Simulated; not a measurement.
A relaxation of cell and atoms of CdO (wurtzite) with the program, at the level PBEsol. It starts from the PBE minimum.

```yaml
crystal:
  lattice:
    - [3.6696364728, 0.0, 0.0]
    - [-1.8348182364, 3.1779984081, 0.0]
    - [0.0, 0.0, 5.7972507465]
  atoms:
    - { symbol: Cd, position: [0.3333333333, 0.6666666667, -0.0055230318] }
    - { symbol: Cd, position: [0.6666666667, 0.3333333333, 0.4944769682] }
    - { symbol: O, position: [0.3333333333, 0.6666666667, 0.3805230318] }
    - { symbol: O, position: [0.6666666667, 0.3333333333, 0.8805230318] }
kpoints:
  mp_grid: { grid: [12, 12, 4] }
hamiltonian:
  xc: pbesol
scf:
  occupations: { method: fermi_dirac, width: 0.02 }
relax:
  f_tol: 0.005
  cell: {}
output:
  write_density: true
  write_potential: true
  elf: true
  volumetric_format: npy
```

The trajectory has 7 recorded frames, each with positions in Å and forces in eV/Å. The last, and any step after a large change of cell, is solved on a basis re-selected at its cell; pressure is positive in compression.

Step 1: energy 0.0 meV/atom from step 1, largest force component 0.008 eV/Å, pressure -4.57 GPa
```xyz
4
Lattice="3.6696 0.0000 0.0000 -1.8348 3.1780 0.0000 0.0000 0.0000 5.7973" Properties=species:S:1:pos:R:3:forces:R:3 pbc="T T T"
Cd    0.0000    2.1187   -0.0320    0.0000    0.0000    0.0077
Cd    1.8348    1.0593    2.8666    0.0000    0.0000    0.0077
O     0.0000    2.1187    2.2060    0.0000    0.0000   -0.0077
O     1.8348    1.0593    5.1046    0.0000    0.0000   -0.0077
```

Step 2: energy -13.6 meV/atom from step 1, largest force component 0.021 eV/Å, pressure +0.17 GPa
```xyz
4
Lattice="3.6159 0.0000 0.0000 -1.8079 3.1314 0.0000 0.0000 0.0000 5.6875" Properties=species:S:1:pos:R:3:forces:R:3 pbc="T T T"
Cd    0.0000    2.0876   -0.0340    0.0000    0.0000   -0.0213
Cd    1.8079    1.0438    2.8098    0.0000    0.0000   -0.0213
O     0.0000    2.0876    2.1668    0.0000    0.0000    0.0212
O     1.8079    1.0438    5.0105    0.0000    0.0000    0.0212
```

Step 3: energy -13.6 meV/atom from step 1, largest force component 0.014 eV/Å, pressure -0.01 GPa
```xyz
4
Lattice="3.6186 0.0000 0.0000 -1.8093 3.1338 0.0000 0.0000 0.0000 5.6878" Properties=species:S:1:pos:R:3:forces:R:3 pbc="T T T"
Cd    0.0000    2.0892   -0.0352    0.0000    0.0000   -0.0144
Cd    1.8093    1.0446    2.8087    0.0000    0.0000   -0.0144
O     0.0000    2.0892    2.1681    0.0000    0.0000    0.0146
O     1.8093    1.0446    5.0120    0.0000    0.0000    0.0146
```

Step 4: energy -13.7 meV/atom from step 1, largest force component 0.003 eV/Å, pressure +0.01 GPa
```xyz
4
Lattice="3.6243 0.0000 0.0000 -1.8122 3.1388 0.0000 0.0000 0.0000 5.6654" Properties=species:S:1:pos:R:3:forces:R:3 pbc="T T T"
Cd    0.0000    2.0925   -0.0413    0.0000    0.0000   -0.0027
Cd    1.8122    1.0463    2.7914    0.0000    0.0000   -0.0027
O     0.0000    2.0925    2.1658    0.0000    0.0000    0.0027
O     1.8122    1.0463    4.9985    0.0000    0.0000    0.0027
```

Step 5: energy -12.1 meV/atom from step 1, largest force component 0.003 eV/Å, pressure -0.16 GPa
```xyz
4
Lattice="3.6243 0.0000 0.0000 -1.8122 3.1388 0.0000 0.0000 0.0000 5.6654" Properties=species:S:1:pos:R:3:forces:R:3 pbc="T T T"
Cd    0.0000    2.0925   -0.0413    0.0000    0.0000   -0.0025
Cd    1.8122    1.0463    2.7914    0.0000    0.0000   -0.0025
O     0.0000    2.0925    2.1658    0.0000    0.0000    0.0025
O     1.8122    1.0463    4.9985    0.0000    0.0000    0.0025
```

Step 6: energy -12.1 meV/atom from step 1, largest force component 0.000 eV/Å, pressure 0.00 GPa
```xyz
4
Lattice="3.6241 0.0000 0.0000 -1.8121 3.1386 0.0000 0.0000 0.0000 5.6567" Properties=species:S:1:pos:R:3:forces:R:3 pbc="T T T"
Cd    0.0000    2.0924   -0.0429    0.0000    0.0000   -0.0001
Cd    1.8121    1.0462    2.7855    0.0000    0.0000   -0.0001
O     0.0000    2.0924    2.1641    0.0000    0.0000    0.0001
O     1.8121    1.0462    4.9925    0.0000    0.0000    0.0001
```

Step 7: energy -12.1 meV/atom from step 1, largest force component 0.000 eV/Å, pressure 0.00 GPa
```xyz
4
Lattice="3.6241 0.0000 0.0000 -1.8121 3.1386 0.0000 0.0000 0.0000 5.6567" Properties=species:S:1:pos:R:3:forces:R:3 pbc="T T T"
Cd    0.0000    2.0924   -0.0429    0.0000    0.0000   -0.0001
Cd    1.8121    1.0462    2.7855    0.0000    0.0000   -0.0001
O     0.0000    2.0924    2.1641    0.0000    0.0000    0.0001
O     1.8121    1.0462    4.9925    0.0000    0.0000    0.0001
```

In 5 steps the volume changed by -4.8 %; between the first SCF and the last, each on a basis chosen for its cell, the energy fell by 12.1 meV an atom. At the end: it is hexagonal, P6_3mc (No. 186); a = 3.624 Å, c = 5.657 Å in the conventional setting, 16.09 Å³ an atom. Cd is surrounded by 4 O at 2.18–2.21 Å; O is surrounded by 4 Cd at 2.18–2.21 Å.

Run as `dft run input.yaml --threads 4 --pin off --max-ram 7372MiB --backend cpu --events-out ev --progress --plain --runs-dir out`. It took 10 s on 4 threads of Intel(R) Xeon(R) Platinum 8488C (Sapphire Rapids), on a shared host; peak host memory 0.47 GiB.

Computed, not measured; no magnetism was allowed, and whether the structure is a known phase isn't checked.
